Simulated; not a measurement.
The elements of this relaxed trial crystal are hidden behind letters.

```
lattice vectors (Å)
   0.0000    4.4383    4.4383
   4.4383    0.0000    4.4383
   4.4383    4.4383    0.0000
fractional positions
X 0.0000 0.5000 0.5000
X 0.5000 0.0000 0.5000
X 0.5000 0.0000 0.0000
X 0.0000 0.5000 0.0000
X 0.5000 0.5000 0.5000
X 0.0000 0.0000 0.5000
X 0.5000 0.5000 0.0000
Z 0.0000 0.0000 0.0000
```

All numbers below come from an electronic-structure code, DFT PBE, scalar-relativistic, plane waves, PAW. The final run on the 8-atom cell used 420 eV, a Γ-centred 6×6×6 mesh, 0.10 eV smearing and no spin polarisation.

* Space group: Fm-3m (No. 225)
* Conventional cell: a = 8.877 Å
* Volume per atom: 21.86 Å³
* Density: 6.75 g/cm³
* Energy over the elements: −0.13 eV/atom
* Gap on the 6×6×6 mesh of the 8-atom cell: 0 eV (a metal)

Energies are uncorrected and count from the elements' standard states at the same level.

Problem. X is a d-block element of period 5 and Z is a p-block element of period 4. Which elements are they?

Solution. X = Zr, Z = Ge, so the formula is Zr7Ge. Density times volume gives a mean mass of 6.75 × 21.86/1.6605 = 88.9 u per atom, and this set has 88.9 u. Among the elements that the hints allow, noble gases aside, only these give it. Zr on a site of symmetry mmm is surrounded by 10 Zr at 3.14 Å and 2 Ge at 3.14 Å; Zr on a site of symmetry m-3m has 12 Zr at 3.14 Å; Ge is surrounded by 12 Zr at 3.14 Å.

A later test with randomly moved atoms came back to the same energy, though modes that don't fit the test's cell weren't probed. Another cell of the same search, in P2/m, lies 41 meV/atom lower, so this cell isn't the stable form at this level.

Wall-clock times, where recorded: PBE cell relaxation (3 runs, 8 to 16 atoms), 14 s to 3.5 min each on 1 to 4 threads; PBE single point (8 atoms), 26 s on one thread. They ran on Arm Neoverse V1. Launch command of the longest: `dft run input.yaml --threads 4 --pin off --max-ram 10240MiB --backend cpu --events-out ev --progress --plain --runs-dir out`. This isn't a like-for-like benchmark. The hosts were shared, so the times are rough. The program was a development build.
